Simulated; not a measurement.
**LaAgSn, settings compared**

Input:

```yaml
crystal:
  lattice:
    - [4.796998, 0.0, 0.0]
    - [-2.398499, 4.154324, 0.0]
    - [0.0, 0.0, 7.484765]
  atoms:
    - { symbol: Sn, position: [0.3333, 0.6667, 0.279] }
    - { symbol: Sn, position: [0.6666, 0.3333, 0.779] }
    - { symbol: La, position: [0.0, 0.0, 0.0] }
    - { symbol: La, position: [0.0, 0.0, 0.5] }
    - { symbol: Ag, position: [0.3333, 0.6667, 0.685] }
    - { symbol: Ag, position: [0.6666, 0.3333, 0.185] }
  symmetry: { tolerance: 0.0003 }
kpoints:
  mp_grid: { grid: [4, 4, 3], shift: [0, 0, 0] }
magnetization:
  spin_polarized: false
scf:
  occupations: { method: cold, width: 0.0561 }
hamiltonian:
  pseudopotentials: { kind: paw }
  xc: pbe
basis:
  ecutwfc: 420
output:
  forces: true
  stress: true
  eigenvalues: true
  write_density: true
  write_potential: true
  elf: true
  volumetric_format: npy
```

The command:

```bash
dft run input.yaml --threads 1 --pin off --max-ram 2560MiB --backend cpu --events-out ev --progress --plain --runs-dir out
```

Origin of the cell: a known structure type with other elements, at an estimated volume, so it need not be a known compound.

Output of this run (shortened):

```
SCF iter   1: F=—  HF=-39733.356477 eV  Δρ=2.19e-3  dr2=1.23e-2
SCF iter   2: F=—  HF=-39733.358770 eV  S|Δr|=    0.00e0  Δρ=1.26e-3  dr2=2.11e-3  defer=26
SCF iter   3: F=—  HF=-39733.358956 eV  S|Δr|=    0.00e0  Δρ=5.41e-4  dr2=4.59e-4  defer=26
SCF iter   4: F=—  HF=-39733.359032 eV  S|Δr|=    0.00e0  Δρ=2.17e-4  dr2=6.68e-5  defer=26
SCF iter   5: F=—  HF=-39733.359062 eV  S|Δr|=    0.00e0  Δρ=5.94e-5  dr2=4.02e-6  defer=26
SCF iter   6: F=—  HF=-39733.359064 eV  S|Δr|=    0.00e0  Δρ=1.67e-5  dr2=3.28e-7  defer=26
SCF iter   7: F=-39733.359064 eV  HF=-39733.359064 eV  S|Δr|=    0.00e0  Δρ=3.28e-6  dr2=1.52e-8
SCF 1 converged in 7 iterations: F = -39733.359064 eV  dr2 = 1.52e-8
SCF converged after 7 iterations
Stability not checked: this state was not tested for a lower state beside it, because cold or Methfessel-Paxton smearing, or corrected tetrahedra, fill the levels in a way that the test cannot read (fill_not_monotonic; […]
Free energy (F): -39733.359064 eV
Harris-Foulkes:  -39733.359064 eV  (|F-HF|=7.74e-9)
Internal energy: -39733.358162 eV  (E = F + TS)
E sigma→0 (E₀):  -39733.358763 eV
Entropy (-TS):   -0.000902 eV (-0.150 meV/atom)
Fermi energy:    13.568623 eV
--- Per-component energies (eV) ---
  E_band       = -748.614830
  E_kinetic    = 1820.370598
  E_local      = -8263.634600  (includes V_loc(G=0)·N_el)
  E_nonlocal   = 283.626716
  E_hartree    = 4018.773331
  E_xc         = -1417.481673
  E_vxc        = -962.937254  (∫ρ·V_xc dr)
  E_paw        = -26911.100289  (= ΣΔE_a)
  E_vpaw       = -1663.585333  (= ΣTr[D̂ρ^β])
  E_aug_tail   = 0.000619  (compensation charges beyond the density's cutoff)
  E_ewald      = -9263.912865
  E_smearing   = -0.000902  (= −TS)
  Σ components = -39733.359064   (vs F -39733.359064, Δ=0.00e0)
--- Forces (eV/Å), atoms counted from 1 ---
  atom   1  Sn     0.000000    -0.000000    -0.115652
  atom   2  Sn     0.000000     0.000000    -0.115652
  atom   3  La    -0.000000    -0.000000    -0.218060
  atom   4  La    -0.000000     0.000000    -0.218060
  atom   5  Ag     0.000000    -0.000000     0.333683
  atom   6  Ag     0.000000     0.000000     0.333683
  max |Σ_I F_I| component: 5.79e-5 eV/Å
--- Stress (GPa, compression-positive) ---
        5.711569       0.000000      -0.000000
        0.000000       5.711569       0.000000
       -0.000000       0.000000       6.469123
  P = ⅓ Tr σ = 5.9641 GPa (59.641 kbar)
```

The same input was run again with these changes:

1. `basis.ecutrho_ratio` default → 12
2. `kpoints.mp_grid.grid` [4, 4, 3] → [3, 3, 2]; `scf.convergence.dr2_threshold` default → 1.0e-09
3. `basis.ecutwfc` 420 → "500 eV"; `scf.mixing.algorithm` default → anderson; `scf.mixing.beta` default → 0.7; typed moments: none
4. `hamiltonian.hubbard` default → { sites: [{ species: Ag, l: d, u_eff: 2.0 }], double_counting: amf }; `kpoints.mp_grid.grid` [4, 4, 3] → [5, 5, 4]; `scf.mixing.algorithm` default → msr1; `scf.mixing.beta` default → 0.1; `scf.mixing.ndim` default → 2

```
 run        end  SCF iterations  P (GPa)  max force component (eV/Å)  moment (μB)  ΔE(σ→0) (meV/atom)
base  converged               7     5.96                       0.334            –                   0
   1  converged               7     5.96                       0.334            –                0.00
   2  converged               8     5.73                       0.322            –                4.38
   3  converged               7     5.96                       0.334            –               -0.98
   4  converged              17     5.94                       0.346            –                   –
```

Energies are compared only where functional, datasets, charge and starting cell are the same.

Not properties of the system: run 2 (too coarse or loose: `kpoints.mp_grid.grid` = [3, 3, 2]).

Caveats of the base run: no spin-orbit coupling, though heavy elements are present; the k mesh is coarse if the cell is a metal.

The base run took 9.5 s on 1 thread of Arm Neoverse V2 (shared host), peak memory 0.4 GiB, from the program's own first density.
